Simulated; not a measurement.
# Ca4In3GaAu4, a cell with a point defect

```
In Ga Ca Au
1.0
     7.60714    0.03300    0.04625
     0.02054    4.58410    0.01811
     0.05259    0.03309    8.35537
In Ga Ca Au
3 1 4 4
Direct
  0.16052 0.25223 0.07336
  0.33282 0.75309 0.57704
  0.66348 0.25517 0.43641
  0.84007 0.72878 0.94433
  0.02506 0.24562 0.69483
  0.47317 0.74638 0.18529
  0.51397 0.26479 0.82039
  0.97424 0.76995 0.31142
  0.27607 0.24116 0.38262
  0.22615 0.74165 0.88596
  0.77707 0.26813 0.10731
  0.71674 0.75433 0.60572
```

Single point with PBE, no spin polarisation. Cutoff 420 eV, PAW datasets, 3×4×2 (shifted by 0, 0.5, 0.5 steps) k mesh, fermi-dirac filling (width 0.1 eV).

(1) Is it stable against the elements?

(2) What do density and ELF say about some of the short contacts?

(3) Which atom feels the largest force, and which way?

(4) Is the cell too large or too small?

(5) What happens at the Fermi level?

Origin: a cell with a point defect, so it need not be a known compound. Caveats: the k mesh is coarse if the cell is a metal.

Answers

(1) -0.66 eV an atom against the elements' usual phases (free molecules for gases, crystals otherwise, with no correction for O₂ or N₂), so it is bound against them; other compounds may still compete. Relaxing would lower it.

(2) Ga–Au at 2.55 Å: least valence density 0.41 e/Å³ and ELF 0.36 there. In–Au at 2.70 Å: least valence density 0.38 e/Å³ and ELF 0.30 there. Ca–Au at 3.13 Å: least valence density 0.13 e/Å³ and ELF 0.08 there. Both are smooth PAW fields, read partly inside the augmentation spheres.

(3) The largest is on Au12: 0.92 eV/Å, components (0.33, -0.07, 0.86). It makes 127° with the line to a nearest neighbour, In3 at 2.72 Å.

(4) The pressure is 0.2 GPa (compression positive), so with the atoms held at these fractions the cell is close to zero pressure; the forces are large, so a full relaxation may end otherwise. The principal stresses -1.3, 0.1, 1.8 GPa differ, so its shape would change too.

(5) It is a metal, with about 5.3 states/eV a cell as the mean within 0.25 eV of the Fermi level.

The run behind this (12 atoms in its input) took 56 s of wall time on 2 threads (processor not recorded). Command: `dft run input.yaml --threads 2 --pin off --max-ram 2560MiB --backend cpu --events-out ev --progress --plain --runs-dir out`. The program was a development build.
